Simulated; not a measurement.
An input:

```yaml
crystal:
  lattice:
    - [0.0, 2.5484876138, 2.5484876138]
    - [2.5484876138, 0.0, 2.5484876138]
    - [2.5484876138, 2.5484876138, 0.0]
  atoms:
    - { symbol: Ni, position: [0.125, 0.125, 0.125] }
    - { symbol: Ni, position: [0.875, 0.875, 0.875] }
hamiltonian:
  xc: pbe
  pseudopotentials:
    kind: paw
    paw:
      Ni: "pseudopotentials/Ni.paw"
basis:
  ecutwfc: 420
  fft_grid_basis: typed
kpoints:
  mp_grid: { grid: [17, 17, 17], shift: [0, 0, 0] }
magnetization:
  spin_polarized: false
scf:
  occupations: { method: fermi_dirac, width: 0.1 }
```

Terminal output

```
Engine: dft, x86_64-unknown-linux-gnu
Pseudopotentials: kind: paw
Pseudopotential: Ni, paw, valence charge 18, recommended cutoff 420 eV (normal) 
Functional definition: PBE
  parameter kappa = 0.804
  parameter beta = 0.06672455060314922
  exchange = pbe_x(kappa = kappa, mu = beta*pi^2/3)
  correlation = pbe_c(beta = beta)
Crystal: 2 atoms, lattice volume = 33.104 Å³
Basis set: ecut = 420 eV, 645 PW (Γ)
Bands: 22, of which v1, the nominal top of the filled ones, is band 18 counted from 1 (17 counted from 0)
Symmetry: 48 space group operations
Space group: Fd-3m (ITA 227), of the structure as read, at distance tolerance 3.2e-5 Å
k-points: 165 of 4913
Non-local potential: Ni, projectors of the file, l = 0: 3, l = 1: 2, l = 2: 3, l = 3: 1
PAW form: soft (Blöchl's): semilocal exchange-correlation on the pseudo side does not see the compensation charge
PAW one-centre angular grid: Ni, 590 points (default); XC on 64 Gauss nodes
Initial density: superposition of atomic densities (neutral atoms: chi_scale 0, normalization atom), corrected by the library's trained network
Initial wavefunctions: pseudopotential atomic-orbital guess
Functional: x = pbe(κ = 0.804, μ = 0.2195149727645171), c = pbe(β = 0.06672455060314922)
SCF iter   1: F=—  HF=-11676.960717 eV  |F-HF|=—  |Δ(HF+E_count)|=         —  Δρ=8.43e-3  dr2=1.05e-2  ethr=1.77e-3  ⟨swp⟩=5.5  Hψ=13692  notcnv=0
SCF iter   2: F=—  HF=-11676.964729 eV  |F-HF|=—  |Δ(HF+E_count)|=   4.01e-3  Δρ=1.30e-2  dr2=2.95e-2  ethr=2.90e-5  ⟨swp⟩=2.0  Hψ=8501  notcnv=0
SCF iter   3: F=—  HF=-11676.960595 eV  |F-HF|=—  |Δ(HF+E_count)|=   4.13e-3  Δρ=5.11e-3  dr2=4.82e-3  ethr=2.90e-5  ⟨swp⟩=2.0  Hψ=6914  notcnv=0
SCF iter   4: F=—  HF=-11676.959792 eV  |F-HF|=—  |Δ(HF+E_count)|=   8.03e-4  Δρ=1.21e-3  dr2=2.75e-4  ethr=1.34e-5  ⟨swp⟩=2.5  Hψ=5193  notcnv=0
SCF iter   5: F=—  HF=-11676.959741 eV  |F-HF|=—  |Δ(HF+E_count)|=   5.19e-5  Δρ=1.19e-4  dr2=2.43e-6  ethr=7.64e-7  ⟨swp⟩=2.4  Hψ=4956  notcnv=0
SCF iter   6: F=—  HF=-11676.959737 eV  |F-HF|=—  |Δ(HF+E_count)|=   3.84e-6  Δρ=1.46e-5  dr2=4.31e-8  ethr=2.78e-10  ⟨swp⟩=2.0  Hψ=12108  notcnv=0
SCF iter   7: F=-11676.959737 eV  HF=-11676.959737 eV  |F-HF|=7.64e-11  |Δ(HF+E_count)|=   1.86e-9  Δρ=6.92e-7  dr2=8.68e-11  ethr=1.20e-10  ⟨swp⟩=1.0  Hψ=9228  notcnv=0
SCF 1 converged in 7 iterations: F = -11676.959737 eV  dr2 = 8.68e-11
SCF converged after 7 iterations
Free energy (F): -11676.959737 eV
Harris-Foulkes:  -11676.959737 eV  (|F-HF|=7.64e-11)
Internal energy: -11676.745850 eV  (E = F + TS)
E sigma→0 (E₀):  -11676.852793 eV
Entropy (-TS):   -0.213887 eV (-106.944 meV/atom)
Fermi energy:    10.298189 eV
--- Per-component energies (eV) ---
  E_band       = -840.838638
  E_kinetic    = 563.521230
  E_local      = -8905.913572  (includes V_loc(G=0)·N_el)
  E_nonlocal   = 1278.730508
  E_hartree    = 3749.218577
  E_xc         = -165.973509
  E_vxc        = -213.702801  (∫ρ·V_xc dr)
  E_paw        = -3265.557631  (= ΣΔE_a)
  E_vpaw       = -1061.912886  (= ΣTr[D̂ρ^β])
  E_aug_tail   = 0.001226  (compensation charges beyond the density's cutoff)
  E_ewald      = -4930.772679
  E_smearing   = -0.213887  (= −TS)
  E_closure    = -0.000000  (closes the sum)
  Σ components = -11676.959737   (vs F -11676.959737, Δ=0.00e0)
```

Launched by

```sh
dft run input.yaml --threads 1 --pin off --max-ram 3584MiB --backend cpu --events-out ev --progress --plain --runs-dir out
```

On 1 thread of Intel(R) Xeon(R) Platinum 8259CL CPU @ 2.50GHz (Skylake/Cascade Lake) (shared host) this took about 8.7 s of wall time and 7.9 s of CPU time.
